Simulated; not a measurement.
Cell size: Si started on a Ga site in wurtzite GaN, PBEsol

Calculated with an electronic-structure code (density functional theory, PAW, plane waves); no spin–orbit coupling unless a column names it. The same defect in supercells of different size, relaxed with PBEsol. Formation energies against the elements, Fermi level at the valence top; assumed dielectric constant 9.5.

```
charge  atoms    k point  without corrections (eV)  monopole (eV)  alignment (eV)  corrected (eV)  moment (μB)  wall time, shared host (relaxation)
    +1     96  (¼, ¼, ¼)                     -2.81           0.21           -0.04           -2.64  0 (no spin)                6.8 s on NVIDIA GB200
    +1    192  (¼, ¼, ¼)                     -2.81           0.16           -0.02           -2.67  0 (no spin)                 14 s on NVIDIA GB200
```

Task: How far do the cells differ, before and after the corrections?

Result: q = +1: 0.00 eV before, 0.03 eV after.
